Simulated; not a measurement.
Ga2PN as one 8-atom ordering (R3m) on the zincblende lattice: a relaxation of cell and atoms in a plane-wave code (r2SCAN). It starts from the PBE minimum.

```yaml
crystal:
  lattice:
    - [1.7807924924, 1.0281410248, 11.7319534629]
    - [-1.7807924924, 1.0281410248, 11.7319534629]
    - [0.0, -2.0562820497, 11.7319534629]
  atoms:
    - { symbol: "N", position: [0.0053184752, 0.0053184752, 0.0053184752] }
    - { symbol: "N", position: [0.7438284751, 0.7438284751, 0.7438284751] }
    - { symbol: P, position: [0.4940362726, 0.4940362726, 0.4940362726] }
    - { symbol: P, position: [0.2547178081, 0.2547178081, 0.2547178081] }
    - { symbol: Ga, position: [0.6880045961, 0.6880045961, 0.6880045961] }
    - { symbol: Ga, position: [0.426560499, 0.426560499, 0.426560499] }
    - { symbol: Ga, position: [0.1881331587, 0.1881331587, 0.1881331587] }
    - { symbol: Ga, position: [0.9494007153, 0.9494007153, 0.9494007153] }
kpoints:
  mp_grid: { grid: [8, 8, 8] }
hamiltonian:
  xc: r2scan
scf:
  occupations: { method: fermi_dirac, width: 0.02 }
relax:
  f_tol: 0.005
  cell: {}
```

The trajectory has 6 recorded frames, each with fractional positions and then forces in eV/Å along x, y and z. Some frames, the last among them, repeat a geometry solved again on a basis re-selected at its cell; pressure is positive in compression.

Step 1: energy 0.0 meV/atom from step 1, largest force component 0.177 eV/Å, pressure -3.79 GPa; a = 11.911 Å, b = 11.911 Å, c = 11.911 Å, α = 17.20°, β = 17.20°, γ = 17.20°
```
N  0.0053 0.0053 0.0053     0.000   0.000  -0.060
N  0.7438 0.7438 0.7438     0.000   0.000  -0.176
P  0.4940 0.4940 0.4940     0.000   0.000   0.084
P  0.2547 0.2547 0.2547     0.000   0.000   0.177
Ga 0.6880 0.6880 0.6880     0.000   0.000   0.124
Ga 0.4266 0.4266 0.4266     0.000   0.000   0.069
Ga 0.1881 0.1881 0.1881     0.000   0.000  -0.124
Ga 0.9494 0.9494 0.9494     0.000   0.000  -0.094
```

Step 2: energy -6.1 meV/atom from step 1, largest force component 0.104 eV/Å, pressure -1.09 GPa; a = 11.792 Å, b = 11.792 Å, c = 11.792 Å, α = 17.25°, β = 17.25°, γ = 17.25°
```
N  0.0055 0.0055 0.0055     0.000   0.000  -0.054
N  0.7438 0.7438 0.7438     0.000   0.000  -0.100
P  0.4940 0.4940 0.4940     0.000   0.000   0.039
P  0.2548 0.2548 0.2548     0.000   0.000   0.057
Ga 0.6879 0.6879 0.6879     0.000   0.000   0.104
Ga 0.4265 0.4265 0.4265     0.000   0.000   0.046
Ga 0.1881 0.1881 0.1881     0.000   0.000  -0.043
Ga 0.9494 0.9494 0.9494     0.000   0.000  -0.050
```

Task: Estimate where the relaxation ends.

Result:
Step 3: energy -6.7 meV/atom from step 1, largest force component 0.036 eV/Å, pressure +0.11 GPa; a = 11.776 Å, b = 11.776 Å, c = 11.776 Å, α = 17.20°, β = 17.20°, γ = 17.20°
```
N  0.0053 0.0053 0.0053     0.000   0.000   0.019
N  0.7438 0.7438 0.7438     0.000   0.000   0.010
P  0.4940 0.4940 0.4940     0.000   0.000  -0.018
P  0.2548 0.2548 0.2548     0.000   0.000  -0.011
Ga 0.6880 0.6880 0.6880     0.000   0.000  -0.016
Ga 0.4267 0.4267 0.4267     0.000   0.000  -0.035
Ga 0.1881 0.1881 0.1881     0.000   0.000   0.014
Ga 0.9492 0.9492 0.9492     0.000   0.000   0.036
```

Step 4: energy -6.7 meV/atom from step 1, largest force component 0.009 eV/Å, pressure +0.03 GPa; a = 11.763 Å, b = 11.763 Å, c = 11.763 Å, α = 17.23°, β = 17.23°, γ = 17.23°
```
N  0.0055 0.0055 0.0055     0.000   0.000  -0.006
N  0.7438 0.7438 0.7438     0.000   0.000  -0.008
P  0.4940 0.4940 0.4940     0.000   0.000   0.003
P  0.2548 0.2548 0.2548     0.000   0.000  -0.003
Ga 0.6879 0.6879 0.6879     0.000   0.000   0.007
Ga 0.4266 0.4266 0.4266     0.000   0.000   0.009
Ga 0.1881 0.1881 0.1881     0.000   0.000   0.000
Ga 0.9493 0.9493 0.9493     0.000   0.000  -0.001
```

Step 5: energy -6.7 meV/atom from step 1, largest force component 0.001 eV/Å, pressure 0.00 GPa; a = 11.767 Å, b = 11.767 Å, c = 11.767 Å, α = 17.23°, β = 17.23°, γ = 17.23°
```
N  0.0054 0.0054 0.0054     0.000   0.000   0.000
N  0.7438 0.7438 0.7438     0.000   0.000   0.000
P  0.4940 0.4940 0.4940     0.000   0.000   0.000
P  0.2548 0.2548 0.2548     0.000   0.000   0.000
Ga 0.6879 0.6879 0.6879     0.000   0.000   0.000
Ga 0.4266 0.4266 0.4266     0.000   0.000   0.000
Ga 0.1881 0.1881 0.1881     0.000   0.000   0.000
Ga 0.9493 0.9493 0.9493     0.000   0.000  -0.001
```

Step 6: energy -6.5 meV/atom from step 1, largest force component 0.001 eV/Å, pressure -0.01 GPa; a = 11.767 Å, b = 11.767 Å, c = 11.767 Å, α = 17.23°, β = 17.23°, γ = 17.23°
```
N  0.0054 0.0054 0.0054     0.000   0.000   0.000
N  0.7438 0.7438 0.7438     0.000   0.000   0.000
P  0.4940 0.4940 0.4940     0.000   0.000   0.000
P  0.2548 0.2548 0.2548     0.000   0.000   0.000
Ga 0.6879 0.6879 0.6879     0.000   0.000   0.000
Ga 0.4266 0.4266 0.4266     0.000   0.000   0.000
Ga 0.1881 0.1881 0.1881     0.000   0.000   0.000
Ga 0.9493 0.9493 0.9493     0.000   0.000  -0.001
```

The walk took 5 steps, besides SCFs solved again on a fresh basis, and changed the volume by -3.3 %. The last SCF, on a fresh basis, lies 6.5 meV an atom below the first. At the end: it is trigonal, R3m (No. 160); conventional cell a = 3.524 Å, c = 34.768 Å, 15.58 Å³ an atom. N is surrounded by 4 Ga at 1.95–2.11 Å; N is surrounded by 4 Ga at 1.94–2.11 Å; P is surrounded by 4 Ga at 2.25–2.34 Å; P is surrounded by 4 Ga at 2.25–2.32 Å; Ga is surrounded by 4 N at 1.94–2.11 Å; Ga is surrounded by 3 N at 2.11 Å and 1 P at 2.34 Å; Ga is surrounded by 4 P at 2.25–2.32 Å; Ga is surrounded by 1 N at 1.95 Å and 3 P at 2.25 Å.

Run as `dft run input.yaml --threads 4 --pin off --max-ram 6451MiB --backend cpu --events-out ev --progress --plain --runs-dir out`.

Task: It ran on 4 threads of Arm Neoverse V2, with other jobs on the host, load about 1.4 per core. About how long did it take, and how much host memory at the peak?

Result: About 120 s, with a peak of 0.87 GiB.

Computed, not measured; no magnetism was allowed, and whether the structure is a known phase isn't checked.
